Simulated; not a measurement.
Theory: DFT PBE, scalar-relativistic, plane waves, PAW. Settings: cutoff 420 eV, Γ-centred meshes spaced at most about 0.3 Å⁻¹, and about 0.25 Å⁻¹ or finer for metals (2π included), Gaussian smearing. No spin polarisation.

Temperature and zero-point effects are left out.

Compare these two cells of Rb3S, each relaxed at this level.

A.

```xyz
4
Lattice="5.4409 0.0000 0.0000 0.0000 5.4409 0.0000 0.0000 0.0000 5.4409" Properties=species:S:1:pos:R:3 pbc="T T T"
Rb    0.0000    2.7204    2.7204
Rb    2.7204    0.0000    2.7204
Rb    2.7204    2.7204    0.0000
S     0.0000    0.0000    0.0000
```

B.

```xyz
4
Lattice="-2.7362 2.7362 5.6326 2.7362 -2.7362 5.6326 2.7362 2.7362 -5.6326" Properties=species:S:1:pos:R:3 pbc="T T T"
Rb    0.0000    2.7362    2.8163
Rb    2.7362    0.0000    2.8163
Rb    0.0000    0.0000    5.6326
S     0.0000    0.0000    0.0000
```

Question: Which placement of the atoms is lower in energy, and by how much?

Answer: A is lower, by 82 meV/atom. The two share one framework of sites and differ in which element sits where. A has space group Pm-3m (No. 221), 40.3 Å³/atom and no gap on its mesh; B has space group I4/mmm (No. 139), 42.2 Å³/atom and no gap. Counting Rb atoms around S (those within 1.25 times the shortest such distance or 1.15 times the sum of covalent radii; the shortest distance is added where it is long for a bond), A has S 12 from 3.8 Å and B has S 12 from 3.9 Å. The denser one is the lower, and pressure would at first widen the difference. In A, Rb has 4 S at 3.85 Å and 8 Rb at 3.85 Å; S is surrounded by 12 Rb at 3.85 Å. In B, Rb on a site of symmetry -4m2 is surrounded by 8 Rb at 3.87–3.93 Å and 4 S at 3.93 Å; around Rb on a site of symmetry 4/mmm lie 4 S at 3.87 Å and 8 Rb at 3.93 Å; around S lie 12 Rb at 3.87–3.93 Å. Both come from invented guesses.

In Pm-3m, I4/mmm an odd number of electrons in the primitive cell allows no gap without spin; a larger cell or a magnetic state could open one. A magnetic state wasn't ruled out in cells without spin, among them Pm-3m, I4/mmm. Cells relaxed within their symmetry can be saddle points.
